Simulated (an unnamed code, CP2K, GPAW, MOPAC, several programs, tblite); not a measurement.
MgBr2 (CdI2 type) from semi-empirical methods to plane-wave DFT

MgBr2 in the CdI2-type structure, relaxed with r2SCAN+rVV10 in the unnamed code, was computed with several methods. It is trigonal, P-3m1 (No. 164); conventional cell a = 3.827 Å, c = 6.269 Å, 26.51 Å³ an atom. Mg has 6 Br at 2.67 Å; Br has 3 Mg at 2.67 Å. No spin polarisation and no zero-point or thermal motion.

```xyz
3
Lattice="3.8274 0.0000 0.0000 -1.9137 3.3146 0.0000 0.0000 0.0000 6.2693" Properties=species:S:1:pos:R:3 pbc="T T T"
Mg    0.0000    0.0000    0.0000
Br    0.0000    2.2098    1.4998
Br    1.9137    1.1049    4.7695
```

Gaps and times are for a single point on this cell; volume and bulk modulus come from each method's own relaxation or energy curve at fixed shape, which is too stiff where a cell has free coordinates or axes. Times are rough, from shared hosts (Intel Xeon Platinum 8488C), and each method has its own mesh and cell size. A double dagger marks a value from a curve with shape and coordinates held. PM6 (MOPAC), PM7 (MOPAC), GFN1-xTB (tblite), GFN2-xTB (tblite) treat a cluster of cells at its zone centre, which samples few k points: where these miss a band edge, the gap comes out too large for that reason alone. Gaps from k meshes are read at a limited set of points (mesh, symmetry points, PBE's band edges), so each method's own least gap may be somewhat smaller. xTB and the PM methods were fitted mostly to molecules, and can miss a solid's gap by electronvolts. Minimal bases can be far off for gaps. Curves at held shape can't give the bulk modulus of a layered or molecular crystal, so none is listed. GLLB-SC's gap includes the derivative discontinuity. d marks a direct gap, i an indirect one (no mark: not told apart), a dash a value that wasn't computed or didn't pass its checks.

```csv
method,kind,gap (eV),own volume (Å³/atom),bulk modulus (GPa),atoms computed,processor time
light PBE (260 eV and a coarse mesh),light plane-wave,4.41 d,–,–,3,1.2 s
GFN1-xTB (tblite),tight binding,2.87,27.42‡,–,54,–
PBE,semilocal,4.36 d,–,–,3,6.5 s
PM6 (MOPAC),semi-empirical,6.18,–,–,54,–
PM7 (MOPAC),semi-empirical,7.86,28.45‡,–,54,–
r2SCAN,semilocal,5.20 d,–,–,3,13 s
GFN2-xTB (tblite),tight binding,5.54,27.38‡,–,54,–
PBE/SZV (CP2K),small basis,3.13 d,–,–,3,–
PBE/DZVP (CP2K),small basis,4.22 d,28.73‡,–,3,–
PBE/single zeta (GPAW),small basis,4.11 d,–,–,3,–
GLLB-SC (GPAW),model potential,7.52,–,–,3,–
```

Against r2SCAN (5.20 eV) and with closed or daggered gaps left aside, the nearest gap at the points sampled is that of GFN2-xTB (tblite) (+0.34 eV) and the farthest that of PM7 (MOPAC) (+2.66 eV). r2SCAN is only a yardstick of convenience: semilocal gaps usually lie below measured ones, which GLLB-SC and hybrids aim to mend.

Spin-orbit coupling is left out.
